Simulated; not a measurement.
The elements of this relaxed trial crystal are hidden behind letters.

```
lattice vectors (Å)
   2.6304    0.0000    0.0000
  -1.3152    2.2780    0.0000
   0.0000    0.0000    5.7925
fractional positions
X 0.0000 0.0000 0.5000
Z 0.3333 0.6667 0.0000
```

These are results of DFT PBE, scalar-relativistic, plane waves, PAW, not measurements. Cutoff 420 eV, Γ-centred 24×24×10 mesh (2-atom cell), Gaussian smearing of 0.10 eV, no spin polarisation.

* Space group: P-6m2 (No. 187)
* Conventional cell: a = 2.630 Å, c = 5.792 Å
* Volume per atom: 17.35 Å³
* Density: 4.66 g/cm³
* Formation energy: +0.42 eV/atom
* Gap on the 24×24×10 mesh of the 2-atom cell: 0 eV (a metal)

Energies are uncorrected and count from the elements' standard states at the same level.

Problem. X is a d-block element of period 4 and Z is a p-block element of period 3. Which elements are they?

Solution. X = Zn, Z = S, so the formula is ZnS. Density times volume gives a mean mass of 4.66 × 17.35/1.6605 = 48.7 u per atom, and this set has 48.7 u. Among the elements that the hints allow, noble gases aside, only these give it. Around Zn lie 6 Zn at 2.63 Å and 6 S at 3.27 Å; S is surrounded by 6 S at 2.63 Å and 6 Zn at 3.27 Å.

Weakly bound directions are ill-defined at this level, which has no dispersion term. Symmetry constrained the relaxation, so the result can be a saddle point. Another cell of ZnS relaxed alike, in P6_422, lies 1.06 eV/atom lower, so this cell isn't the stable form at this level.

Wall-clock times, where recorded: PBE single point (2 atoms), 1.4 s; PBE cell relaxation (3 runs, 2 to 6 atoms), 20 to 89 s each. They ran on one thread of Arm Neoverse V1 or Arm Neoverse V2. Launch command: `dft run input.yaml --threads 1 --pin off --max-ram 2560MiB --backend cpu --events-out ev --progress --plain --runs-dir out`. This isn't a like-for-like benchmark. The hosts were shared, so the times are rough. The program was a development build.
